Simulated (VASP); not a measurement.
# MgSe in VASP: work function with PBE

Aim: the work function of MgSe with PBE.

Everything below comes from runs of VASP 6.6.1. Logs are shortened: lines on timing, memory, paths and dates and some standing lists are left out, and cuts for length are marked.

### Step 1. The structure

The cell holds a slab with vacuum, 18 atoms: a = 3.892 Å, b = 3.892 Å, c = 36.017 Å, α = 90.00°, β = 90.00°, γ = 90.00°.

The cell was built by a generator and needn't be a form met in nature.

### Step 2. Work function, PBE

Input file INCAR:

```
SYSTEM = MgSe
ALGO     = Normal         ! electronic algorithm
DIPOL    = 0.5 0.5 0.500
EDIFF    = 1E-6           ! SCF threshold, eV
ENCUT    = 520            ! plane-wave cutoff, eV
GGA      = PE             ! functional
IDIPOL   = 3            
ISIF     = 2              ! what is computed and relaxed
ISMEAR   = 0              ! smearing method
KPAR     = 4            
LASPH    = .TRUE.         ! aspherical terms in the spheres
LCHARG   = .TRUE.         ! write CHGCAR
LDIPOL   = .TRUE.       
LREAL    = .FALSE.        ! projectors in reciprocal space
LVACPOTAV= .TRUE.       
LVHAR    = .TRUE.       
LWAVE    = .FALSE.        ! write WAVECAR
NELM     = 80             ! most SCF steps
PREC     = Accurate       ! precision mode
SIGMA    = 0.03           ! smearing width, eV
```

Input file KPOINTS:

```
k-points
0
G
  7 7 1
  0 0 0
```

Input file POSCAR:

```
MgSe                                    
1.0
    3.8921703300      0.0000000000      0.0000000000
    0.0000000000      3.8921703300      0.0000000000
    0.0000000000      0.0000000000     36.0174400000
  Mg              Se            
     9     9
Direct
     0.0000000000000000    0.0000000000000000    0.1988705919227778
     0.5000000000000000    0.5000000000000000    0.2680180850937824
     0.0000000000000000    0.0000000000000000    0.3480487631426673
     0.5000000000000000    0.5000000000000000    0.4232472640867855
     0.0000000000000000    0.0000000000000000    0.5000000000000000
     0.5000000000000000    0.5000000000000000    0.5767527359132143
     0.0000000000000000    0.0000000000000000    0.6519512368573326
     0.5000000000000000    0.5000000000000000    0.7319819149062174
     1.0000000000000000    0.0000000000000000    0.8011294080772222
     0.5000000000000000    0.5000000000000000    0.1913998259716468
     0.0000000000000000    0.0000000000000000    0.2717777030234919
     0.5000000000000000    0.5000000000000000    0.3466313524040868
     0.0000000000000000    0.0000000000000000    0.4237708682422067
     0.5000000000000000    0.5000000000000000    0.5000000000000000
     0.0000000000000000    0.0000000000000000    0.5762291317577933
     0.5000000000000000    0.5000000000000000    0.6533686475959132
     0.0000000000000000    0.0000000000000000    0.7282222969765080
     0.5000000000000000    0.5000000000000000    0.8086001740283530
```

Potentials or basis: VASP PAW PBE potentials, release 64 (Mg, Se).

Run with:

```bash
$ cat potpaw_PBE.64/Mg/POTCAR potpaw_PBE.64/Se/POTCAR > POTCAR
$ mpirun -np 4 vasp_std > vasp.out
```

OUTCAR:

```text
SYSTEM = MgSe
   EDIFF = 1E-6
   ENCUT = 520
   GGA = PE
   ISIF = 2
   ISMEAR = 0
   LASPH = .TRUE.
   LREAL = .FALSE.
   NELM = 80
   PREC = Accurate

 ion  position               nearest neighbor table
   1  0.000  0.000  0.199-  11 2.63  10 2.77  10 2.77  10 2.77  10 2.77
   2  0.500  0.500  0.268-  11 2.76  11 2.76  11 2.76  11 2.76  10 2.76  12 2.83
   3  0.000  0.000  0.348-  13 2.73  11 2.75  12 2.75  12 2.75  12 2.75  12 2.75
   4  0.500  0.500  0.423-  13 2.75  13 2.75  13 2.75  13 2.75  12 2.76  14 2.76
   5  0.000  0.000  0.500-  13 2.75  15 2.75  14 2.75  14 2.75  14 2.75  14 2.75
   6  0.500  0.500  0.577-  15 2.75  15 2.75  15 2.75  15 2.75  16 2.76  14 2.76
   7  0.000  0.000  0.652-  15 2.73  17 2.75  16 2.75  16 2.75  16 2.75  16 2.75
   8  0.500  0.500  0.732-  17 2.76  17 2.76  17 2.76  17 2.76  18 2.76  16 2.83
   9  0.000  0.000  0.801-  17 2.63  18 2.77  18 2.77  18 2.77  18 2.77
  10  0.500  0.500  0.191-   2 2.76   1 2.77   1 2.77   1 2.77   1 2.77
  11  0.000  0.000  0.272-   1 2.63   3 2.75   2 2.76   2 2.76   2 2.76   2 2.76
  12  0.500  0.500  0.347-   3 2.75   3 2.75   3 2.75   3 2.75   4 2.76   2 2.83
  13  0.000  0.000  0.424-   3 2.73   5 2.75   4 2.75   4 2.75   4 2.75   4 2.75
  14  0.500  0.500  0.500-   5 2.75   5 2.75   5 2.75   5 2.75   6 2.76   4 2.76
  15  0.000  0.000  0.576-   7 2.73   5 2.75   6 2.75   6 2.75   6 2.75   6 2.75
  16  0.500  0.500  0.653-   7 2.75   7 2.75   7 2.75   7 2.75   6 2.76   8 2.83
  17  0.000  0.000  0.728-   9 2.63   7 2.75   8 2.76   8 2.76   8 2.76   8 2.76
  18  0.500  0.500  0.809-   8 2.76   9 2.77   9 2.77   9 2.77   9 2.77

  LATTYP: Found a simple tetragonal cell.
 ALAT       =     3.8921703300
 C/A-ratio  =     9.2538190640

  Lattice vectors:

 A1 = (   3.8921703300,   0.0000000000,   0.0000000000)
 A2 = (   0.0000000000,   3.8921703300,   0.0000000000)
 A3 = (   0.0000000000,   0.0000000000,  36.0174400000)

Analysis of symmetry for initial positions (statically):
=====================================================================
 Subroutine PRICEL returns:
 Original cell was already a primitive cell.

 Routine SETGRP: Setting up the symmetry group for a
 simple tetragonal supercell.

 Subroutine GETGRP returns: Found 16 space group operations
 (whereof 16 operations were pure point group operations)
 out of a pool of 16 trial point group operations.

The static configuration has the point symmetry D_4h.

Analysis of symmetry for dynamics (positions and initial velocities):
=====================================================================
 Subroutine PRICEL returns:
 Original cell was already a primitive cell.

 Routine SETGRP: Setting up the symmetry group for a
 simple tetragonal supercell.

 Subroutine GETGRP returns: Found 16 space group operations
 (whereof 16 operations were pure point group operations)
 out of a pool of 16 trial point group operations.

The dynamic configuration has the point symmetry D_4h.

 Subroutine INISYM returns: Found 16 space group operations
 (whereof 16 operations are pure point group operations),
 and found     1 'primitive' translations

----------------------------------------------------------------------------------------

                                     Primitive cell

  volume of cell :     545.6278

  direct lattice vectors                    reciprocal lattice vectors
     3.892170330  0.000000000  0.000000000     0.256926063  0.000000000  0.000000000
     0.000000000  3.892170330  0.000000000     0.000000000  0.256926063  0.000000000
     0.000000000  0.000000000 36.017440000     0.000000000  0.000000000  0.027764328

  length of vectors
     3.892170330  3.892170330 36.017440000     0.256926063  0.256926063  0.027764328

  position of ions in fractional coordinates (direct lattice)
     0.000000000  0.000000000  0.198870592
     0.500000000  0.500000000  0.268018085
     0.000000000  0.000000000  0.348048763
     0.500000000  0.500000000  0.423247264
     0.000000000  0.000000000  0.500000000
     0.500000000  0.500000000  0.576752736
[... 10 lines left out ...]
     0.000000000  0.000000000  0.728222297
     0.500000000  0.500000000  0.808600174

  ion indices of the primitive-cell ions
   primitive index   ion index
                 1           1
                 2           2
                 3           3
                 4           4
                 5           5
                 6           6
[... 10 lines left out ...]
                17          17
                18          18

----------------------------------------------------------------------------------------

 KPOINTS: k-points

Automatic generation of k-mesh.
 Grid dimensions read from file:
 generate k-points for:    7    7    1

 Generating k-lattice:

  Cartesian coordinates                     Fractional coordinates (reciprocal lattice)
     0.036703723  0.000000000  0.000000000     0.142857143  0.000000000  0.000000000
     0.000000000  0.036703723  0.000000000     0.000000000  0.142857143  0.000000000
     0.000000000  0.000000000  0.027764328     0.000000000  0.000000000  1.000000000

  Length of vectors
     0.036703723  0.036703723  0.027764328

  Shift w.r.t. Gamma in fractional coordinates (k-lattice)
     0.000000000  0.000000000  0.000000000

 Subroutine IBZKPT returns following result:
 ===========================================

 Found     10 irreducible k-points:

 Following reciprocal coordinates:
            Coordinates               Weight
  0.000000  0.000000  0.000000      1.000000
  0.142857  0.000000  0.000000      4.000000
  0.285714  0.000000  0.000000      4.000000
  0.428571  0.000000  0.000000      4.000000
  0.142857  0.142857  0.000000      4.000000
  0.285714  0.142857  0.000000      8.000000
  0.428571  0.142857  0.000000      8.000000
  0.285714  0.285714  0.000000      4.000000
  0.428571  0.285714  0.000000      8.000000
  0.428571  0.428571  0.000000      4.000000
   k-points           NKPTS =     10   k-points in BZ     NKDIM =     10   number of bands    NBANDS=     46
   number of dos      NEDOS =    301   number of ions     NIONS =     18
   total plane-waves  NPLWV = 243000
   dimension x,y,z NGX =    30 NGY =   30 NGZ =  270
   dimension x,y,z NGXF=    60 NGYF=   60 NGZF=  540
   ions per type =               9   9
   NGX,Y,Z   is equivalent  to a cutoff of  12.81, 12.81, 12.46 a.u.
   NGXF,Y,Z  is equivalent  to a cutoff of  25.63, 25.63, 24.92 a.u.
 SYSTEM =  MgSe
   PREC   = accura    normal or accurate (medium, high low for compatibility)
   ISTART =      0    job   : 0-new  1-cont  2-samecut
   ICHARG =      2    charge: 1-file 2-atom 10-const
   ISPIN  =      1    spin polarized calculation?
   LNONCOLLINEAR =      F non collinear calculations
   LSORBIT =      F    spin-orbit coupling
   LASPH  =      T    aspherical Exc in radial PAW
   ENCUT  =  520.0 eV  38.22 Ry    6.18 a.u.   7.24  7.24 66.97*2*pi/ulx,y,z
   NELM   =     80;   NELMIN=  2; NELMDL= -5     # of ELM steps
   EDIFF  = 0.1E-05   stopping-criterion for ELM
   LREAL  =      F    real-space projection
   EDIFFG = 0.1E-04   stopping-criterion for IOM
   NSW    =      0    number of steps for IOM
   IBRION =     -1    ionic relax: 0-MD 1-quasi-New 2-CG
   NFREE  =      0    steps in history (QN), initial steepest desc. (CG)
   ISIF   =      2    stress and relaxation
   ISYM   =      2    0-nonsym 1-usesym 2-fastsym
   POTIM  = 0.5000    time-step for ionic-motion
   TEBEG  =    0.0;   TEEND  =   0.0 temperature during run
   PSTRESS=    0.0 pullay stress
   NELECT =      72.0000    total number of electrons
   NUPDOWN=      -1.0000    fix difference up-down
   EMIN   =  10.00;   EMAX   =-10.00  energy-range for DOS
   EFERMI =   0.00;   METHOD = LEGACY
   ISMEAR =     0;   SIGMA  =   0.03  broadening in eV -4-tet -1-fermi 0-gaus
   EFERMI_NEDOS =   21; number of points for ismear=-14 and -15
   IALGO  =     38    algorithm
   IMIX   =      4    mixing-type and parameters
     AMIX     =   0.40;   BMIX     =  1.00
     AMIX_MAG =   1.60;   BMIX_MAG =  1.00
  volume/ion in A,a.u.               =      30.31       204.56
  Fermi-wavevector in a.u.,A,eV,Ry     =   0.833464  1.575019  9.451453  0.694662
  Thomas-Fermi vector in A             =   1.946692
   LORBIT       =      0    0 simple, 1 ext, 2 COOP (PROOUT), +10 PAW based schemes
   GGA     = PE    functional components
   LHFCALC =     F    Hartree Fock is set to
   AEXX    =    0.0000 exact exchange contribution
   IVDW    =     0    specifies the selected vdW correction
   LEPSILON=     F    determine dielectric tensor
   LRPA    =     F    only Hartree local field effects (RPA)
 non-spin polarized calculation
 Gauss-broadening in eV      SIGMA  =   0.03
  energy-cutoff  :      520.00
  volume of cell :      545.63
 maximum number of plane-waves:     14734
 NGX is ok and might be reduce to    30
   NGX = 15   NGY = 15   NGZ =133

 dipolmoment           0.000000      0.000000     -0.000000 electrons x Angstroem

 number of electron      72.0000008 magnetization

 dipolmoment           0.000000      0.000000      0.000000 electrons x Angstroem

 Free energy of the ion-electron system (eV)
  ---------------------------------------------------
  ext. energy  EPLUGINS =         0.00000000
  ---------------------------------------------------
  free energy    TOTEN  =       -66.81986123 eV

  energy without entropy =      -66.81986123  energy(sigma->0) =      -66.81986123

 E-fermi :   0.5993     XC(G=0):  -6.8215

 val. band max:        0.4123258450   @ k =   0.0000   0.0000   0.0000
 cond. band min:       2.3089800102   @ k =   0.0000   0.0000   0.0000
 fundamental gap:      1.8966541651
 Fermi energy:         0.5992553195

 k-point     1 :       0.0000    0.0000    0.0000
  band No.  band energies     occupation
      1     -12.2906      2.00000
      2     -12.2203      2.00000
      3     -12.0848      2.00000
      4     -11.8663      2.00000
      5     -11.5808      2.00000
      6     -11.3958      2.00000
[... 38 lines left out ...]
     45       4.5203      0.00000
     46       4.5572      0.00000
[... 400 lines left out ...]
      6     -10.9045      2.00000
[... 38 lines left out ...]
     45       4.5278      0.00000
     46       4.7304      0.00000

------------------------ aborting loop because EDIFF is reached ----------------------------------------

  FORCE on cell =-STRESS in cart. coord.  units (eV):
  Direction    XX          YY          ZZ          XY          YZ          ZX
  --------------------------------------------------------------------------------------
  -------------------------------------------------------------------------------------
  Total       -2.5619930     -2.5619930     -0.0205659      0.0000000      0.0000000      0.0000000
  in kB       -7.5230164     -7.5230164     -0.0603896      0.0000000      0.0000000      0.0000000
  external PRESSURE =      -5.0354741 kB  Pullay stress =       0.0000000 kB

 VOLUME and BASIS-vectors are now :
 -----------------------------------------------------------------------------
  energy-cutoff  :      520.00
  volume of cell :      545.63
      direct lattice vectors                 reciprocal lattice vectors
     3.892170330  0.000000000  0.000000000     0.256926063  0.000000000  0.000000000
     0.000000000  3.892170330  0.000000000     0.000000000  0.256926063  0.000000000
     0.000000000  0.000000000 36.017440000     0.000000000  0.000000000  0.027764328

 POSITION                                       TOTAL-FORCE (eV/Angst)
 -----------------------------------------------------------------------------------
      0.00000      0.00000      7.16281        -0.000000     -0.000000     -0.004286
      1.94609      1.94609      9.65333        -0.000000      0.000000      0.005954
      0.00000      0.00000     12.53583         0.000000      0.000000      0.004817
      1.94609      1.94609     15.24428        -0.000000      0.000000     -0.003011
      0.00000      0.00000     18.00872         0.000000      0.000000     -0.000000
      1.94609      1.94609     20.77316         0.000000      0.000000      0.003011
[... 10 lines left out ...]
      0.00000      0.00000     26.22870         0.000000      0.000000     -0.002002
      1.94609      1.94609     29.12371        -0.000000     -0.000000      0.001753
 -----------------------------------------------------------------------------------
    total drift:                                0.000000      0.000000      0.000000

  FREE ENERGIE OF THE ION-ELECTRON SYSTEM (eV)
  ---------------------------------------------------
  free  energy   TOTEN  =       -66.8198612331 eV

  energy  without entropy=      -66.8198612331  energy(sigma->0) =      -66.81986123

 vacuum level on the upper side and lower side of the slab         5.639         5.639
```

It took 3.3 min on 4 MPI ranks of Intel Xeon 6975P-C (Granite Rapids), shared host; peak memory 0.63 GiB.

What came out:

```yaml
Free_energy: -66.8199 eV
Largest_force: 0.006 eV/Å
Band_gap_on_the_k_mesh: 1.90 eV, direct
Ionisation_potential_of_the_upper_face: 5.23 eV
```

Forces on the atoms (eV/Å):
```
Mg   0.000  0.000 -0.004
Mg   0.000  0.000  0.006
Mg   0.000  0.000  0.005
Mg   0.000  0.000 -0.003
Mg   0.000  0.000  0.000
Mg   0.000  0.000  0.003
Mg   0.000  0.000 -0.005
Mg   0.000  0.000 -0.006
Mg   0.000  0.000  0.004
Se   0.000  0.000 -0.002
Se   0.000  0.000  0.002
Se   0.000  0.000  0.000
Se   0.000  0.000 -0.004
Se   0.000  0.000  0.000
Se   0.000  0.000  0.004
Se   0.000  0.000  0.000
Se   0.000  0.000 -0.002
Se   0.000  0.000  0.002
```

Levels at points of the mesh, in eV from the valence-band top:
```csv
k point,band 33,band 34,band 35,band 36,band 37,band 38,band 39,band 40
"(0.00, 0.00, 0.00)",-0.17,-0.17,0.00,0.00,1.90,2.11,2.20,2.50
```

As with any semilocal functional, this PBE gap is likely too small.
